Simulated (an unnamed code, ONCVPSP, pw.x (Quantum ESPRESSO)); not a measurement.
## Sr (Z = 38): does the ONCV potential hold in the solid?

```
Element                 : strontium (Sr)
Generator               : ONCVPSP 4.0.1
Type                    : optimised norm-conserving Vanderbilt (ONCV)
Functional              : PBE
Relativity              : scalar-relativistic
Frozen core             : [Ar] 3d10 4s2
Valence charge          : 8
Reference configuration : 4p6 5s1.75 5p0.25
Partial waves           : 5s: rc 3.15 bohr, ncon 4, nbas 7, qcut 2.5 1/bohr, 2 projectors, debl 2 Ha; 4p+5p: rc 2.45 bohr, ncon 3, nbas 7, qcut 6.8 1/bohr, 2 projectors; d scattering state at 0.4 Ha: rc 2.55 bohr, ncon 3, nbas 8, qcut 4.3 1/bohr, 2 projectors, debl 3.8 Ha
Local potential         : polynomial inside 2.15 bohr (lpopt 5, dvloc0 0 Ha)
Core correction         : none
```

In the d channel the program set the typed energies aside and used 0.050, 3.850 Ha.

Atomic tests: cutoffs needed: 7.5 Ha and 10 Ha (the cutoffs (Ha) at which the residual kinetic energy of the hardest occupied pseudo-wave falls to 1 and 0.1 mHa per electron) The cutoffs count occupied waves only; projector 2 of the d channel, the hardest unoccupied one, needs 44 Ha at the loose tolerance.; ghost test: no bound ghost flagged; GHOST(+) flagged for s at 4.6 eV; configuration tests: 3 of 4 tests not solved or not reliable.

Crystal test: bcc Sr in pw.x 7.5, no spin, 10³ k-points, Fermi–Dirac smearing 0.01 Ry, cutoffs 35/140 Ry. The reference is all-electron LAPW (unnamed code) with the same functional, mesh and smearing; V0 and B0 come from Birch–Murnaghan fits to the pressures at five volumes. Errors are pseudo minus all-electron; Δ is the rms difference of the E(V) curves that follow from these fits, minima aligned, over ±6 % about the mean V0. Mesh and smearing are coarse, so the numbers serve the comparison and aren't converged zero-temperature values; the lattice is a test structure that the element need not adopt.

```tsv
V (Å³/atom)	P all-electron (GPa)	P pseudo (GPa)
51.857	0.64	0.64
53.221	0.31	0.31
54.586	0.01	0.01
55.951	-0.27	-0.26
57.315	-0.51	-0.50
```

All-electron: a0 = 4.780 Å (V0 = 54.61 Å³/atom), B0 = 11.4 GPa.

Pseudopotential: mean pressure error (GPa): +0.00; a0 (Å): 4.781; a0 error (%): +0.02; B0 error (%): -1.1; Δ (meV/atom): 0.1. The generator flags a localised state at positive energy (s at 5 eV). Atomic configuration tests: 3 of 4 tests not solved or not reliable.

Task: At the middle volume, how do free energy and pressure move when the wave cutoff is lowered (ecutrho kept at four times it)?

Result:

```tsv
cutoff (Ry)	shift of F (meV/atom)	shift of P (GPa)
16	+79.2	-1.90
21	+9.6	+0.02
28	+4.5	-0.05
```

The 8 pw.x runs together took about 32 s on one core of a shared server CPU.
